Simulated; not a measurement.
**Rb$_{2}$IrBr$_{6}$ in the program, relaxation**

The input file (plane waves):

```yaml
crystal:
  lattice:
    - [0.0, 5.26912383, 5.26912383]
    - [5.26912383, 0.0, 5.26912383]
    - [5.26912383, 5.26912383, 0.0]
  atoms:
    - { symbol: Rb, position: [0.25, 0.25, 0.25] }
    - { symbol: Rb, position: [0.75, 0.75, 0.75] }
    - { symbol: Ir, position: [0.0, 0.0, 0.0] }
    - { symbol: Br, position: [0.76, 0.24, 0.24] }
    - { symbol: Br, position: [0.24, 0.76, 0.24] }
    - { symbol: Br, position: [0.24, 0.76, 0.76] }
    - { symbol: Br, position: [0.76, 0.24, 0.76] }
    - { symbol: Br, position: [0.24, 0.24, 0.76] }
    - { symbol: Br, position: [0.76, 0.76, 0.24] }
  symmetry: { tolerance: 0.0003 }
kpoints:
  mp_grid: { grid: [4, 4, 4], shift: [0, 0, 0] }
magnetization:
  spin_polarized: false
scf:
  occupations: { method: cold, width: 0.1725 }
  lower_state_search: "off"
hamiltonian:
  pseudopotentials: { kind: paw }
  xc: pbesol
basis:
  ecutwfc: 420
  fft_grid_basis: typed
relax:
  max_steps: 60
  cell: { p_target: 0.0 }
output:
  forces: true
  stress: true
  eigenvalues: true
  bader: true
  populations: true
  elf: true
  write_potential: true
  volumetric_format: npy
  dos:
    e_range: [-12, 8]
    de: 0.05
    projected: { site_lists: { Br: [Br], Ir: [Ir], Rb: [Rb] } }
checkpoint:
  read: saved_state
```

The command:

```bash
dft run input.yaml --threads 2 --pin off --max-ram 2560MiB --backend cpu --events-out ev --progress --plain --runs-dir out
```

Origin of the cell: a known structure type with other elements, at an estimated volume, so it need not be a known compound.

The saved state is a converged single point of the same cell.

Steps («new basis» is an SCF on plane waves selected anew at the same cell):

```csv
step,ΔF (meV/atom),max force component (eV/Å),P (GPa),volume (Å³),SCF iterations,step was
1,0.0,0.646,-2.50,292.58,7,accepted
2,-12.9,0.465,0.72,281.92,8,accepted
3,-19.6,0.027,-0.23,274.80,8,accepted
4,-19.8,0.005,0.00,271.51,7,accepted
5,-19.5,0.005,0.00,271.51,7,new basis
```

The starting structure.

Space group Fm-3m (No. 225); the run's cell has a = 7.452 Å, b = 7.452 Å, c = 7.452 Å, α = 60.00°, β = 60.00°, γ = 60.00°. Shortest distances: Br–Ir 2.53 Å, Br–Br 3.58 Å.

The relaxed structure.

Space group Fm-3m (No. 225); the run's cell has a = 7.268 Å, b = 7.268 Å, c = 7.268 Å, α = 60.00°, β = 60.00°, γ = 60.00°. Shortest distances: Br–Ir 2.47 Å, Br–Br 3.49 Å.

```yaml
crystal:
  lattice:
    - [0.00000, 5.13949, 5.13949]
    - [5.13949, 0.00000, 5.13949]
    - [5.13949, 5.13949, 0.00000]
  atoms:
    - { symbol: Rb, position: [0.25000, 0.25000, 0.25000] }
    - { symbol: Rb, position: [0.75000, 0.75000, 0.75000] }
    - { symbol: Ir, position: [0.00000, 0.00000, 0.00000] }
    - { symbol: Br, position: [0.75993, 0.24007, 0.24007] }
    - { symbol: Br, position: [0.24007, 0.75993, 0.24007] }
    - { symbol: Br, position: [0.24007, 0.75993, 0.75993] }
    - { symbol: Br, position: [0.75993, 0.24007, 0.75993] }
    - { symbol: Br, position: [0.24007, 0.24007, 0.75993] }
    - { symbol: Br, position: [0.75993, 0.75993, 0.24007] }
```

- Free energy lowered by: 19.5 meV/atom
- Volume change: -7.20 %
- Final pressure: 0.00 GPa
- Relaxation steps listed: 5

Caveats: no moments, though an odd count or open d shells may carry them; no spin-orbit coupling, though heavy elements are present; the relaxation held the start's symmetry, so the end may be a saddle point; wide smearing.

It ran for 43 s on 2 threads of Arm Neoverse V2, with other jobs on the host, peak memory 0.61 GiB, from a saved density.
